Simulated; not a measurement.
An input:

```yaml
crystal:
  lattice:
    - [3.0718591324, 0.0, 0.0]
    - [-1.5359295662, 2.6603080455, 0.0]
    - [0.0, 0.0, 10.0297814358]
  atoms:
    - { symbol: Ga, position: [1.0, 0.0, 1.0] }
    - { symbol: Ga, position: [1.0, 0.0, 0.5] }
    - { symbol: Ga, position: [0.3333333333, 0.6666666667, 0.25] }
    - { symbol: Ga, position: [0.6666666667, 0.3333333333, 0.75] }
hamiltonian:
  xc: pbe
  pseudopotentials:
    kind: paw
    paw:
      Ga: "pseudopotentials/Ga.paw"
basis:
  ecutwfc: 420
  fft_grid_basis: typed
kpoints:
  mp_grid: { grid: [14, 14, 4], shift: [0, 0, 0] }
magnetization:
  spin_polarized: false
scf:
  occupations: { method: fermi_dirac, width: 0.1 }
  lower_state_search: "off"
output:
  stress: true
```

and its output:

```
Engine: dft, x86_64-unknown-linux-gnu
Pseudopotentials: kind: paw
Pseudopotential: Ga, paw, valence charge 13, recommended cutoff 420 eV (normal) 
Functional definition: PBE
  parameter kappa = 0.804
  parameter beta = 0.06672455060314922
  exchange = pbe_x(kappa = kappa, mu = beta*pi^2/3)
  correlation = pbe_c(beta = beta)
Crystal: 4 atoms, lattice volume = 81.964 Å³
Basis set: ecut = 420 eV, 1593 PW (Γ)
Bands: 30, of which v1, the nominal top of the filled ones, is band 26 counted from 1 (25 counted from 0)
Symmetry: 24 space group operations
Space group: P63/mmc (ITA 194), of the structure as read, at distance tolerance 4.3e-5 Å
k-points: 72 of 784
Non-local potential: Ga, projectors of the file, l = 0: 2, l = 1: 2, l = 2: 3, l = 3: 1
PAW form: soft (Blöchl's): semilocal exchange-correlation on the pseudo side does not see the compensation charge
PAW one-centre angular grid: Ga, 590 points (default); XC on 64 Gauss nodes
Initial density: superposition of atomic densities (neutral atoms: chi_scale 0, normalization atom), corrected by the library's trained network
Initial wavefunctions: pseudopotential atomic-orbital guess
Functional: x = pbe(κ = 0.804, μ = 0.2195149727645171), c = pbe(β = 0.06672455060314922)
SCF iter   1: F=—  HF=-15131.944242 eV  |F-HF|=—  |Δ(HF+E_count)|=         —  Δρ=1.80e-3  dr2=1.36e-3  ethr=1.77e-3  ⟨swp⟩=5.6  Hψ=17134  notcnv=0  defer=17
automatic band count: the SCF goes on with 34 bands, as 30 were too few: the levels above may hold too much charge
SCF iter   2: F=—  HF=-15131.942782 eV  |F-HF|=—  |Δ(HF+E_count)|=   1.46e-3  Δρ=9.39e-4  dr2=5.72e-4  ethr=2.62e-6  ⟨swp⟩=1.4  Hψ=3303  notcnv=0  defer=18
SCF iter   3: F=—  HF=-15131.942849 eV  |F-HF|=—  |Δ(HF+E_count)|=   6.62e-5  Δρ=4.15e-4  dr2=7.89e-5  ethr=1.10e-6  ⟨swp⟩=2.0  Hψ=4237  notcnv=0  defer=18
SCF iter   4: F=—  HF=-15131.942769 eV  |F-HF|=—  |Δ(HF+E_count)|=   7.97e-5  Δρ=1.03e-4  dr2=1.57e-5  ethr=1.52e-7  ⟨swp⟩=2.0  Hψ=3803  notcnv=0  defer=18
SCF iter   5: F=—  HF=-15131.942768 eV  |F-HF|=—  |Δ(HF+E_count)|=   8.05e-7  Δρ=7.04e-5  dr2=1.75e-6  ethr=3.01e-8  ⟨swp⟩=2.0  Hψ=4240  notcnv=0  defer=18
SCF iter   6: F=-15131.942767 eV  HF=-15131.942767 eV  |F-HF|=4.26e-8  |Δ(HF+E_count)|=   1.50e-6  Δρ=6.56e-6  dr2=3.07e-8  ethr=1.92e-10  ⟨swp⟩=3.1  Hψ=10607  notcnv=0
SCF 1 converged in 6 iterations: F = -15131.942767 eV  dr2 = 3.07e-8
SCF converged after 6 iterations
Free energy (F): -15131.942767 eV
Harris-Foulkes:  -15131.942767 eV  (|F-HF|=4.26e-8)
Internal energy: -15131.886030 eV  (E = F + TS)
E sigma→0 (E₀):  -15131.914398 eV
Entropy (-TS):   -0.056737 eV (-14.184 meV/atom)
Fermi energy:    8.667915 eV
--- Per-component energies (eV) ---
  E_band       = -190.861969
  E_kinetic    = 455.035824
  E_local      = -7358.966608  (includes V_loc(G=0)·N_el)
  E_nonlocal   = 1687.983604
  E_hartree    = 3438.184016
  E_xc         = -275.928311
  E_vxc        = -230.174134  (∫ρ·V_xc dr)
  E_paw        = -7941.174064  (= ΣΔE_a)
  E_vpaw       = -1621.114393  (= ΣTr[D̂ρ^β])
  E_aug_tail   = -0.000400  (compensation charges beyond the density's cutoff)
  E_ewald      = -5137.020089
  E_smearing   = -0.056737  (= −TS)
  E_closure    = -0.000000  (closes the sum)
  Σ components = -15131.942767   (vs F -15131.942767, Δ=0.00e0)
--- Stress (GPa, compression-positive) ---
       -3.297735       0.000000      -0.000000
        0.000000      -3.297735       0.000000
       -0.000000       0.000000      -2.514480
  P = ⅓ Tr σ = -3.0366 GPa (-30.366 kbar)
```

Cost: the PBE equation of state behind this (4 atoms in its input) needed 14 s of wall time on one thread (processor not recorded). The program was a development build.
